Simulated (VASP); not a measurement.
The system is TaPbO4.

```xyz
12
Lattice="5.2026 0.0000 0.0000 0.0000 6.0186 0.0000 -0.2378 0.0000 5.3873" Properties=species:S:1:pos:R:3 pbc="T T T"
Ta    0.0000    1.0620    0.0000
Ta   -0.1189    4.9833    2.6936
Pb    2.4824    1.7393    2.6936
Pb    2.6013    4.1102    0.0000
O     3.6818    2.3062    4.7736
O     1.2830    2.3062    0.6137
O     4.2517    0.5128    1.6138
O     0.7130    0.5128    3.7734
O     1.1499    3.8123    3.5103
O     3.8148    3.8123    1.8770
O     1.1182    5.3903    1.0571
O     3.8466    5.3903    4.3302
```

The cell was built by a generator and needn't be a form met in nature.

Base run:

```yaml
Program: VASP 6.6.1
Functional: PBE
Potentials_or_basis: VASP PAW PBE potentials, release 64 (Ta_pv, Pb_d, O)
Cutoff: 520 eV
k_mesh: 6 × 6 × 6
Occupations: gaussian, width 0.1 eV
Spin: no spin polarisation
```

Its results: band gap on the k mesh 0.26 eV, indirect (least direct gap 0.89 eV); pressure 0.0 GPa; largest force 0.006 eV/Å.

The run is repeated on the same cell with these changes: functional from PBE to PBEsol. What comes out?

Band gap on the k mesh 0.24 eV, indirect (least direct gap 0.87 eV); pressure -5.4 GPa; largest force 0.163 eV/Å.

PBEsol binds more tightly than PBE, so the same cell stands under less pressure.

Caveats: spin-orbit coupling is left out, which as a rule narrows the gap of such compounds by several tenths of an eV; the PAW data sets were made with another functional, which shifts forces and pressure a little (some runs).

Wall-clock times with 12 atoms in the input: PBEsol single point, 3.5 min; PBE band structure, 7.4 min. They ran on 8 MPI ranks of Intel Xeon Platinum 8259CL (Skylake/Cascade Lake). Launch command: `mpirun -np 8 vasp_std > vasp.out`. This isn't a like-for-like benchmark. The hosts were shared with other jobs, which can slow a run.
